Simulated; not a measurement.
# A two-dimensional sheet of HfSeS of the 1T type: a line through a two-coordinate scan

Aim: follow the energy of a two-dimensional sheet of HfSeS of the 1T type (3 atoms in the cell) along one coordinate, lattice constant a of the sheet (both vectors scaled alike), with the other held at thickness: height of S2 above Se3, all heights scaled alike = 3.233 Å.

Computed with an electronic-structure code (DFT PBE+D3(BJ), scalar-relativistic, plane waves, PAW, unless a step's input says otherwise).

18 further runs of the same task are left out: 18 set aside as unsound or not needed.

### 1 The starting structure

Symmetry: P3m1, No. 156, trigonal system. Conventional cell: a = 3.492 Å, b = 3.492 Å, c = 32.000 Å, α = 90.00°, β = 90.00°, γ = 120.00°. Hf (site symmetry 3m) is surrounded by 3 S at 2.51 Å and 3 Se at 2.66 Å. S (site symmetry 3m) has 3 Hf at 2.51 Å as nearest neighbours. Se (site symmetry 3m) is surrounded by 3 Hf at 2.66 Å.

As a file:

```
Hf S Se
1.0
     3.49200    0.00000    0.00000
    -1.74600    3.02416    0.00000
     0.00000    0.00000   32.00000
Hf S Se
1 1 1
Direct
  0.00000 0.00000 0.50267
  0.33333 0.66667 0.54930
  0.66667 0.33333 0.44827
```

This is the geometry of the first run shown, built on a cell relaxed beforehand with the same method.

### 2 The scan

Atoms count from 1 in the order of the input.

The lattice constant and the thickness of a sheet are varied, nothing relaxed.

The axes are (1) lattice constant a of the sheet (both vectors scaled alike): 7 values from 3.492 to 3.859 Å; (2) thickness: height of S2 above Se3, all heights scaled alike: 7 values from 2.839 to 3.233 Å.

Nothing else is relaxed. Points are written as (first, second).

### 3 Grid point (3.492 Å, 3.233 Å)

The sheet is isolated along c: the input cuts the Coulomb interaction between periodic copies.

input.yaml

```yaml
crystal:
  lattice:
    - [3.492, 0.0, 0.0]
    - [-1.746, 3.02416071, 0.0]
    - [0.0, 0.0, 32.0]
  atoms:
    - { symbol: Hf, position: [0.0, 0.0, 0.5026692959] }
    - { symbol: S, position: [0.3333333333, 0.6666666667, 0.5492994426] }
    - { symbol: Se, position: [0.6666666667, 0.3333333333, 0.4482681926] }
  periodic: [true, true, false]
basis:
  ecutwfc: 420
kpoints:
  mp_grid: { grid: [9, 9, 1] }
hamiltonian:
  xc: pbe
  dispersion: d3bj
scf:
  occupations: { method: gaussian, width: 0.02 }
output:
  forces: true
  stress: true
  eigenvalues: true
  write_density: true
  write_potential: true
  elf: true
  volumetric_format: npy
```

The run is started by

```console
> dft run input.yaml --threads 1 --pin off --max-ram 3072MiB --backend cpu --events-out ev --progress --plain --runs-dir out
```

The log of the run:

```text
Warning: RAYON_NUM_THREADS=1 ignored (pool sized by the plan → 1); use --threads N
Engine: dft, aarch64-unknown-linux-gnu
Pseudopotentials: kind: paw
Pseudopotential: Hf, paw, valence charge 26, recommended cutoff 420 eV (normal), Hf.paw
Pseudopotential: S, paw, valence charge 6, recommended cutoff 420 eV (normal), S.paw
Pseudopotential: Se, paw, valence charge 16, recommended cutoff 420 eV (normal), Se.paw
Functional definition: PBE
  parameter kappa = 0.804
  parameter beta = 0.06672455060314922
  exchange = pbe_x(kappa = kappa, mu = beta*pi^2/3)
  correlation = pbe_c(beta = beta)
Crystal: 3 atoms, lattice volume = 337.932 Å³
Basis set: ecut = 420 eV, 6593 PW (Γ), exchange–correlation on 48×48×432 points (8 copies of the dense FFT grid, shifted against one another)
Bands: 29, of which v1, the nominal top of the filled ones, is band 24 counted from 1 (23 counted from 0)
Symmetry: 6 space group operations
Space group: P3m1 (ITA 156), of the structure as read, at distance tolerance 7.0e-5 Å
k-points: 12 of 81 (time reversal used)
Non-local potential: Hf, projectors of the file, l = 0: 3, l = 1: 2, l = 2: 2, l = 3: 3
Non-local potential: S, projectors of the file, l = 0: 2, l = 1: 2, l = 2: 2
Non-local potential: Se, projectors of the file, l = 0: 2, l = 1: 2, l = 2: 3, l = 3: 1
PAW form: soft (Blöchl's): semilocal exchange-correlation on the pseudo side does not see the compensation charge
PAW one-centre angular grid: Hf, 590 points (default); XC on 64 Gauss nodes
PAW one-centre angular grid: S, 110 points (default); XC on 64 Gauss nodes
PAW one-centre angular grid: Se, 590 points (default); XC on 64 Gauss nodes
Initial density: superposition of atomic densities (neutral atoms: chi_scale 0, normalization atom), corrected by the library's trained network
Initial wavefunctions: pseudopotential atomic-orbital guess
Functional: x = pbe(κ = 0.804, μ = 0.2195149727645171), c = pbe(β = 0.06672455060314922)
SCF iter   1: F=—  HF=-22097.403080 eV  |F-HF|=—  |Δ(HF+E_count)|=         —  Δρ=1.50e-3  dr2=9.52e-2  ethr=1.77e-3  ⟨swp⟩=13.8  Hψ=2361  notcnv=0
preconditioner: auto → LDOS  [insulator: Δε(μ)=0.424 eV  Ē_g=12.093 eV  σ=0.020 eV  W_gap=0.72  n_scr=20 (ndim 8)  ℏωp=11.1 eV  f_vac=0.788  D(μ)=4.39/eV (n_scr^D=14)  ε∞_Penn≈1.8  β→1.0]
SCF iter   2: F=—  HF=-22097.399486 eV  |F-HF|=—  |Δ(HF+E_count)|=   3.59e-3  Δρ=1.01e-3  dr2=2.73e-2  ethr=1.98e-4  ⟨swp⟩=3.2  Hψ=725  notcnv=0  defer=11
SCF iter   3: F=—  HF=-22097.398184 eV  |F-HF|=—  |Δ(HF+E_count)|=   1.30e-3  Δρ=7.52e-4  dr2=1.14e-2  ethr=5.68e-5  ⟨swp⟩=3.2  Hψ=630  notcnv=0  defer=11
SCF iter   4: F=—  HF=-22097.397120 eV  |F-HF|=—  |Δ(HF+E_count)|=   1.06e-3  Δρ=3.97e-4  dr2=2.72e-3  ethr=2.37e-5  ⟨swp⟩=3.2  Hψ=770  notcnv=0  defer=11
SCF iter   5: F=—  HF=-22097.396702 eV  |F-HF|=—  |Δ(HF+E_count)|=   4.18e-4  Δρ=1.74e-4  dr2=2.64e-4  ethr=5.66e-6  ⟨swp⟩=2.3  Hψ=603  notcnv=0  defer=11
SCF iter   6: F=—  HF=-22097.396705 eV  |F-HF|=—  |Δ(HF+E_count)|=   2.89e-6  Δρ=7.38e-5  dr2=2.70e-5  ethr=5.49e-7  ⟨swp⟩=3.4  Hψ=803  notcnv=0  defer=11
SCF iter   7: F=—  HF=-22097.396754 eV  |F-HF|=—  |Δ(HF+E_count)|=   4.90e-5  Δρ=3.09e-5  dr2=6.03e-6  ethr=5.63e-8  ⟨swp⟩=2.6  Hψ=624  notcnv=0  defer=11
SCF iter   8: F=—  HF=-22097.396761 eV  |F-HF|=—  |Δ(HF+E_count)|=   7.35e-6  Δρ=1.09e-5  dr2=8.02e-7  ethr=1.26e-8  ⟨swp⟩=3.5  Hψ=685  notcnv=0  defer=11
SCF iter   9: F=—  HF=-22097.396762 eV  |F-HF|=—  |Δ(HF+E_count)|=   6.80e-7  Δρ=4.32e-6  dr2=1.18e-7  ethr=1.67e-9  ⟨swp⟩=3.3  Hψ=680  notcnv=0  defer=11
SCF iter  10: F=-22097.396762 eV  HF=-22097.396762 eV  |F-HF|=4.28e-8  |Δ(HF+E_count)|=   1.50e-7  Δρ=2.23e-6  dr2=2.16e-8  ethr=2.08e-10  ⟨swp⟩=23.5  Hψ=3677  notcnv=0
SCF 1 converged in 10 iterations: F = -22097.396762 eV  dr2 = 2.16e-8
WARN: The input density's exchange-correlation potential varies sharply where the density is thin. Do not read a vacuum level from v_tot or v_xc, or from such a field of the output density. On a cell that repeats whose density bears no net charge and no dipole along the vacuum's axis use v_es (v_loc + v_h of the components); under efield.dipole_correction with no amplitude use v_es + v_field, which holds any external_charges[].barrier, or the levels of the report's work_function block, which leave it out; under a non-zero efield.amplitude the vacuum is tilted and has no level; on a cell that repeats and bears such a dipole with no correction it is tilted too, and efield.dipole_correction with no amplitude gives each side of its ramp a level where efield: is served; in a cell that repeats whose density bears a net charge (total_charge, or a fill off its count) it is curved and has none; of a slab under crystal.periodic whose density bears no net charge use v_es, which has a level on each side, short of where the two are joined; of another it falls or rises all the way out and has none; of a slab beside external_charges read slab_vacuum_level instead, which it has where they leave it neutral. The grid or the basis barely resolves most such structure, and the values can differ between equally converged runs; as a rule a tighter scf.convergence.dr2_threshold does not remove it. Where the density itself ripples (under the LDA too) a higher basis.ecutwfc lessens it. The files hold the spikes' plane waves up to the density's cutoff. Files: v_tot and the like, and their columns of v_z.tsv (output.write_potential); v_xc and the like, and their columns of v_comp_z.tsv (output.write_potential_components); where files of the output density stand in their place, no point of their own thin density is over the threshold below, and this is of outcome.potential() and, of a run that writes arrays (npy), the arrays of these names. Measured: with its Gaussian average of σ = 0.25 Å subtracted twice, the exchange-correlation potential is over 0.1 eV at 40 of the grid points where the equally averaged density (valence and model cores) is under 1e-3 e/Å³, and 0.142 eV at the most among them, at an averaged density of 1.5e-7 e/Å³. See output.write_potential in the manual, Limitations
SCF converged after 10 iterations
Free energy (F): -22097.396762 eV
Harris-Foulkes:  -22097.396762 eV  (|F-HF|=4.28e-8)
Internal energy: -22097.396001 eV  (E = F + TS)
E sigma→0 (E₀):  -22097.396381 eV
Entropy (-TS):   -0.000762 eV (-0.254 meV/atom)
Fermi energy:    -5.180414 eV
--- Per-component energies (eV) ---
  E_band       = -1292.874024
  E_kinetic    = 649.901426
  E_local      = -139634.626436  (includes V_loc(G=0)·N_el)
  E_nonlocal   = -1811.204120
  E_hartree    = 69158.996774
  E_xc         = -502.497115
  E_vxc        = -453.268860  (∫ρ·V_xc dr)
  E_paw        = -9438.652016  (= ΣΔE_a)
  E_vpaw       = 1638.338156  (= ΣTr[D̂ρ^β])
  E_aug_tail   = -0.000589  (compensation charges beyond the density's cutoff)
  E_ewald      = 59481.476912
  E_disp       = -0.790837  (pairwise vdW)
  E_smearing   = -0.000762  (= −TS)
  E_closure    = 0.000000  (closes the sum)
  Σ components = -22097.396762   (vs F -22097.396762, Δ=0.00e0)
--- Forces (eV/Å), atoms counted from 1 ---
  atom   1  Hf    -0.00000000     0.00000000    -0.15755544
  atom   2  S     -0.00000000     0.00000000    -0.12272568
  atom   3  Se     0.00000000    -0.00000000     0.28021259
  max |Σ_I F_I| component: 6.85e-5 eV/Å
--- 2D stress c σ (N/m, compression-positive) ---
        4.643987       0.000000       0.000000
       -0.000000       4.643987       0.000000
        0.000000       0.000000       0.000000
  P = ½ c Tr σ = 4.6440 N/m
--- Band table (eV; the first three rows and the last of 12) ---
  k-point 0: bands = ["-67.6111", "-52.3048", "-52.3048", "-52.2979", "-52.2979", "-52.2973", "-36.3161", "-36.1998", "-36.1998", "-19.1328", "-18.1148", "-17.5707", "-17.5479", "-17.5479", "-17.5357", "-17.5311", "-17.5311", "-17.4078", "-10.5388", "-8.0090", "-8.0090", "-7.2654", "-5.1094", "-5.1094", "-3.7466", "-3.6987", "-3.6987", "-0.8326", "-0.3790"]
  k-point 1: bands = ["-67.6097", "-52.3048", "-52.3047", "-52.2979", "-52.2977", "-52.2972", "-36.3092", "-36.2334", "-36.2073", "-18.9809", "-18.0812", "-17.5687", "-17.5459", "-17.5438", "-17.5394", "-17.5327", "-17.5315", "-17.4076", "-10.3400", "-8.5653", "-7.9626", "-6.9144", "-6.1853", "-5.5361", "-3.9015", "-3.2929", "-3.2137", "-0.9811", "-0.3963"]
  k-point 2: bands = ["-67.6064", "-52.3049", "-52.3045", "-52.2980", "-52.2974", "-52.2969", "-36.3185", "-36.2903", "-36.2263", "-18.5859", "-17.9858", "-17.5639", "-17.5492", "-17.5407", "-17.5392", "-17.5322", "-17.5216", "-17.4061", "-9.8611", "-9.1996", "-7.9418", "-7.9201", "-6.7173", "-6.0542", "-4.4208", "-2.7938", "-2.5137", "-1.0363", "-0.2608"]
  k-point 11: bands = ["-67.5983", "-52.3046", "-52.3046", "-52.2973", "-52.2972", "-52.2962", "-36.3985", "-36.3896", "-36.2480", "-17.8503", "-17.6841", "-17.5712", "-17.5543", "-17.5422", "-17.5402", "-17.5304", "-17.2900", "-17.1774", "-9.7591", "-9.7205", "-9.2814", "-8.1518", "-7.9954", "-7.8564", "-2.6084", "-2.5787", "-2.5404", "0.1030", "0.1854"]
```

Run time: 19 s. Hardware: 1 thread of Arm Neoverse V1, shared host; peak memory 0.5 GiB.

From the log: work function 5.21 eV (top face), 5.15 eV (bottom face).

Plane-averaged electrostatic potential energy of an electron across the slab, counted from the Fermi level:

(z (Å), V (eV)): (8.59, 5.15), (8.89, 5.15), (9.19, 5.15), (9.48, 5.15), (9.78, 5.15), (10.07, 5.15), (10.37, 5.15), (10.67, 5.15), (10.96, 5.15), (11.26, 5.14), (11.56, 5.14), (11.85, 5.12), (12.15, 5.09), (12.44, 5.00), (12.74, 4.79), (13.04, 4.25), (13.33, 2.86), (13.63, -0.38), (13.93, -2.55), (14.22, -3.36), (14.52, -3.89), (14.81, -4.47), (15.11, -4.71), (15.41, -6.53), (15.70, -10.06), (16.30, -11.38), (16.59, -9.20), (16.89, -6.99), (17.19, -7.12), (17.48, -6.73), (17.78, -5.51), (18.07, -2.61), (18.37, 1.69), (18.67, 3.88), (18.96, 4.70), (19.26, 5.02), (19.56, 5.14), (19.85, 5.18), (20.15, 5.20), (20.44, 5.21), (20.74, 5.21), (21.04, 5.21), (21.33, 5.21), (21.63, 5.21), (21.93, 5.21), (22.22, 5.21), (22.52, 5.21), (22.81, 5.21), (23.11, 5.21), (23.41, 5.21)

Density in a lattice plane of the grid's cell (edges 3.49 and 32.00 Å, at 0.000 of the third edge), which holds Hf.

Ten even steps from ' ' (0.00 e/Å³) to '@' (34.38 e/Å³):
```
            
            
            
            
            
            
            
            
            
@@::      ::
            
            
            
            
            
            
            
            
            
            
```
Columns run along the first of these edges and rows up along the second, over one cell in 6 and 20 even steps from the bottom left corner. Atoms in the plane (fractional): Hf at (0.00, 0.50).

ELF in the same plane.

Ten even steps from '0' (0.00) to '9' (0.81):
```
000000
000000
000000
000000
000000
000000
000000
001310
039992
991219
148984
002420
000000
000000
000000
000000
000000
000000
000000
000000
```
Columns run along the first of these edges and rows up along the second, over one cell in 6 and 20 even steps from the bottom left corner. Atoms in the plane (fractional): Hf at (0.00, 0.50).

Both are smooth fields of the valence electrons: close to the nuclei they are not physical.

Maxima of ELF outside the ion cores: 0.92 beside S, off the lines to its neighbours, 0.8 Å from S; 0.87 beside Se, off the lines to its neighbours, 0.9 Å from Se.

(Continued in part 2 of 2.)
